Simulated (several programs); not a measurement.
**Many methods on one cell: ZrOTe (Janus 1T monolayer)**

ZrOTe (Janus 1T monolayer), relaxed with r2SCAN in the unnamed code, was computed with several methods. The sheet's in-plane cell has a = 3.570 Å, b = 3.570 Å (γ = 120.0°), and its outermost atoms lie 2.72 Å apart along the normal. Around Zr lie 3 O at 2.18 Å and 3 Te at 2.88 Å; around O lie 3 Zr at 2.18 Å; around Te lie 3 Zr at 2.88 Å. No spin polarisation. The prototype was imposed, so other structures may be more stable.

```cif
data_structure
_symmetry_space_group_name_H-M 'P 1'
_symmetry_Int_Tables_number 1
_cell_length_a 3.5705
_cell_length_b 3.5705
_cell_length_c 30.3206
_cell_angle_alpha 90.000
_cell_angle_beta 90.000
_cell_angle_gamma 120.000
_cell_volume 334.75
loop_
_atom_site_label
_atom_site_type_symbol
_atom_site_fract_x
_atom_site_fract_y
_atom_site_fract_z
_atom_site_occupancy
Zr1 Zr 0.00000 0.00000 0.31110 1
O1 O 0.33333 0.66667 0.33451 1
Te1 Te 0.66667 0.33333 0.24487 1
```
Two periodic directions, a and b.

Gaps and times are for a single point on this cell. Times are rough, from shared hosts (Arm Neoverse V2), and each method has its own mesh and cell size. PM6 (MOPAC), PM7 (MOPAC), GFN1-xTB (tblite), GFN2-xTB (tblite) treat a cluster of cells at its zone centre, which samples few k points: where these miss a band edge, the gap comes out too large for that reason alone. Gaps from k meshes are read at a limited set of points (mesh, symmetry points, PBE's band edges), so each method's own least gap may be somewhat smaller. xTB and the PM methods were fitted mostly to molecules, and can miss a solid's gap by electronvolts. Minimal bases can be far off for gaps. Times of the plane-wave ladder aren't listed, since it ran on unlike processors and cards. d marks a direct gap, i an indirect one (no mark: not told apart).

| method | kind | gap (eV) | atoms computed | processor time |
| --- | --- | --- | --- | --- |
| GFN1-xTB (tblite) | tight binding | 0.03 | cluster | – |
| GFN2-xTB (tblite) | tight binding | 0.03 | cluster | – |
| PM7 (MOPAC) | semi-empirical | 5.58 | cluster | – |
| light PBE (260 eV and a coarse mesh) | light plane-wave | overlap 0.03 | 3 | 4.1 s |
| PBE/single zeta (GPAW) | small basis | 0.01 | 3 | – |
| PBE | semilocal | overlap 0.04 | 3 | – |
| PM6 (MOPAC) | semi-empirical | 3.58 | cluster | – |
| r2SCAN | semilocal | 0.12 i | 3 | – |
| LDA | semilocal | overlap 0.11 | 3 | – |
| PBE+SOC | semilocal | overlap 0.22 | 3 | – |
| PBE0 | hybrid | 1.08 i | 3 | – |
| HSE06 | hybrid | 0.44 i | 3 | – |
| HSE06+SOC | hybrid | 0.18 i | 3 | – |

Against HSE06 (0.44 eV) and with closed or daggered gaps left aside, the nearest gap at the points sampled is that of HSE06+SOC (-0.26 eV) and the farthest that of PM7 (MOPAC) (+5.14 eV). HSE06 is only a yardstick of convenience, and nearness to it can be luck.

With PBE the bands overlap or touch, or nearly. Semilocal functionals can close a real gap, so this doesn't show a metal; small gaps of other methods may in turn close between the points read or with spin-orbit coupling, and the solid may be a semimetal.

Only the rows marked +SOC include spin-orbit coupling.
